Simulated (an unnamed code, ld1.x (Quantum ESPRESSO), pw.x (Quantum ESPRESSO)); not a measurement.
## Equation-of-state test of one RRKJ potential (Ce (Z = 58))

* Element: cerium (Ce)
* Generator: ld1.x (Quantum ESPRESSO) 7.5
* Type: norm-conserving RRKJ (Kleinman–Bylander form)
* Functional: PBE
* Relativity: scalar-relativistic
* Frozen core: [Xe]
* Valence charge: 4
* Reference configuration: 4f1 5d1 6s2 6p0
* Partial waves: 6p (bound, empty): rc 4.00 bohr; 5d (bound): rc 3.00 bohr; 4f (bound): rc 1.45 bohr; 6s (bound): rc 3.70 bohr
* Local potential: the s channel
* Core correction: a·sin(br)/r model core inside 1.50 bohr

Atomic tests: cutoffs needed: 100 Ry and 140 Ry (the cutoffs (Ry, on a coarse ladder) from which the occupation-weighted sum of valence levels, in a spherical-Bessel basis at the reference potential, stays within 10 and 1 mRy of its value at 400 Ry); ghost test: no extra level below or beside the all-electron valence levels (p, d, f, s tested) (spherical-Bessel basis up to 400 Ry, 20 bohr box); largest excitation error: -1006 meV (all-electron minus pseudo) for 4f2 5d0 6s1 6p0, out of 7 test configurations.

Crystal test: bcc Ce in pw.x 7.5, no spin, 12³ k-points, Fermi–Dirac smearing 0.01 Ry, cutoffs 170/680 Ry. The reference is all-electron LAPW (unnamed code) with the same functional, mesh and smearing; V0 and B0 come from Birch–Murnaghan fits to the pressures at five volumes. Errors are pseudo minus all-electron; Δ is the rms difference of the E(V) curves that follow from these fits, minima aligned, over ±6 % about the mean V0. Mesh and smearing are coarse, so the numbers serve the comparison and aren't converged zero-temperature values; the lattice is a test structure that the element need not adopt. Spin polarisation and strong correlation are left out, which matters for this element.

All-electron: a0 = 3.858 Å (V0 = 28.70 Å³/atom), B0 = 24.6 GPa.

Problem. How far does the potential miss the all-electron equation of state?

Solution. mean pressure error (GPa): +4.45. The pressure does not cross zero within the volumes sampled, so no fit is given. The largest radius (4.00 bohr) exceeds half the bond length (3.15 bohr), so the spheres overlap, which is one possible source of error among others. This is a poor potential for the solid.

```csv
V (Å³/atom),P all-electron (GPa),P pseudo (GPa)
27.170,1.47,6.46
27.885,0.74,5.46
28.600,0.09,4.53
29.315,-0.50,3.67
30.030,-1.04,2.88
```

Problem. At the middle volume, how do free energy and pressure move when the wave cutoff is lowered (ecutrho kept at four times it)?

Solution.

| cutoff (Ry) | shift of F (meV/atom) | shift of P (GPa) |
| --- | --- | --- |
| 76 | +1559.8 | -49.19 |
| 102 | +25.9 | -1.61 |
| 136 | +4.6 | -0.24 |

The run at the middle volume (72 k-points, 16 iterations) took about 2.1 min on one core of a shared host (Neoverse-V2, 96 threads, 371 GiB, load 41).
